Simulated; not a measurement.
Base run

Input (lattice in Å, positions in fractions of it; a bare `kind: paw` takes the build's default datasets)
```yaml
crystal:
  lattice:
    - [1.927236, -1.185594, 6.30004]
    - [0.034615, 2.134385, 6.249019]
    - [-1.902897, -1.211513, 6.288335]
  atoms:
    - { symbol: Mn, position: [0.298613, 0.68687, 0.328155], spin: 4.0 }
    - { symbol: Na, position: [0.82031, 1.157276, 0.809053] }
    - { symbol: S, position: [0.581616, 0.933203, 0.586433] }
    - { symbol: S, position: [0.039385, 0.368554, 0.087026] }
kpoints:
  mp_grid: { grid: [3, 3, 3] }
hamiltonian:
  xc: pbe
  pseudopotentials: { kind: paw }
  hubbard: { sites: [{ species: Mn, l: d, u_eff: 4.0 }] }
scf:
  occupations: { method: fermi_dirac, width: 0.15 }
output:
  forces: true
  stress: true
  eigenvalues: true
magnetization:
  spin_polarized: true
```

Method: PBE+U, plane waves, PAW datasets (generated soft set 1).

The cutoff used is 420 eV.

The stress includes the program's correction for the finite plane-wave basis.

The base run takes the build's default projectors for U.

It gives a pressure of 0.76 GPa and an rms force of 0.899 eV/Å.

Question: What changes with orthogonalised all-electron atomic projectors for U?

Answer: The pressure goes down by 0.01 GPa, the forces move by 1.0 meV/Å (rms).

Question: What changes with atomic projectors for U?

Answer: The pressure rises by 0.10 GPa, the forces move by 40.0 meV/Å (rms).

The k-mesh is coarse, so these values belong to this mesh and can lie far from the converged ones. The cell is a model and need not be the structure known for this compound. With open shells the self-consistent state may not be the lowest one.
